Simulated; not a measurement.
This HfZr3Te8 structure is the end of a relaxation. The cell was found from a structure generator's guess, not taken from experiment.

Level of theory: DFT PBE, scalar-relativistic, plane waves, PAW. Cutoff 420 eV, Γ-centred mesh, Gaussian smearing, no spin polarisation.

```
Zr Hf Te
1.0
     7.08252   -3.97149    0.00000
     7.08252    3.97149    0.00000
    -0.00379    0.00000    6.88926
Zr Hf Te
3 1 8
Cartesian
  0.0000 0.0000 0.0000
  7.0806 1.9892 3.4446
  7.0806 -1.9892 3.4446
  7.0825 0.0000 0.0000
  5.2903 0.0000 4.6088
  5.2915 -1.9731 1.1425
  12.3626 0.0000 4.5935
  5.2915 1.9731 1.1425
  8.8698 -1.9731 5.7468
  1.7986 0.0000 2.2958
  8.8698 1.9731 5.7468
  8.8710 0.0000 2.2805
```

Energies over the elements count from the elements' standard structures at the same level, with no fitted energy shifts.

Q: Find its symmetry and describe it.

A: C2/m (No. 12), with Zr and Hf ordered on cadmium iodide sites. Conventional cell: a = 14.165 Å, b = 7.943 Å, c = 6.889 Å, β = 90.0°. Zr on a site of symmetry 2/m is surrounded by 6 Te at 2.92 Å; Zr on a site of symmetry 2 is surrounded by 6 Te at 2.91–2.92 Å; Hf has 6 Te at 2.90 Å; Te on a site of symmetry m is surrounded by 1 Hf at 2.90 Å and 2 Zr at 2.92 Å; 2 more sites not described.

Q: What is its formation energy per atom?

A: −0.88 eV/atom. It lies below the elements, which doesn't yet make it stable against other compounds or structures.

Q: Is it a metal?

A: Yes, bands cross the Fermi level on the 6×6×6 mesh.

The last run used a 6×6×6 mesh for its 12-atom cell and Gaussian smearing of 0.10 eV. Weakly bound directions are ill-defined at this level, which has no dispersion term. These runs have no spin–orbit coupling, which can matter for Hf and Te. The reference form of Te is held partly by dispersion forces, which this level lacks. A structure relaxed within its symmetry needn't be a true minimum.

Wall time of the runs with 12 atoms in the input, where recorded: PBE single point (2 runs), 27 s to 2.2 min each; PBE cell relaxation (2 runs), 3.7 to 6.3 min each. They ran on 4 threads of Intel Xeon at 2.5 GHz (Skylake/Cascade Lake). Launch command: `dft run input.yaml --threads 4 --pin off --max-ram 8192MiB --backend cpu --events-out ev --progress --plain --runs-dir out`. This isn't a like-for-like benchmark. The hosts were shared with other jobs. The program was a development build.
